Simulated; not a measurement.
**Re3Bi: rattling a relaxed structure**

The calculation used an electronic-structure code, DFT PBE, scalar-relativistic, plane waves, PAW. Cutoff 420 eV; k points 12×12×12 on the computed 4-atom cell (Γ-centred); Gaussian smearing, width 0.10 eV; no spin polarisation.

The cell below (4 atoms, Fm-3m (No. 225)) is relaxed within its symmetry. It is a trial structure, and others of Re3Bi can lie lower.

```
Re Bi
1.0
     0.00000    3.25061    3.25061
     3.25061    0.00000    3.25061
     3.25061    3.25061    0.00000
Re Bi
3 1
Direct
  0.50000 0.50000 0.50000
  0.25000 0.25000 0.25000
  0.75000 0.75000 0.75000
  0.00000 0.00000 0.00000
```

For the test a repeat of it with 8 atoms was strained at random by about 1.5 %, the atoms were moved at random (σ = 0.15 Å), and all was relaxed without symmetry on a coarse k mesh with 0.1 eV smearing.

The k mesh leaves about 4 meV/atom of noise in metals. Spin–orbit coupling is left out.

Problem. Is the structure stable against such a distortion?

Solution. It returns to Fm-3m (No. 225), within 1 meV/atom of the start's energy. No instability shows in this cell, though one random start can't exclude a very soft mode.

Cost: 3 runs of about 14 core-minutes in all, on Arm Neoverse V2 (shared hosts).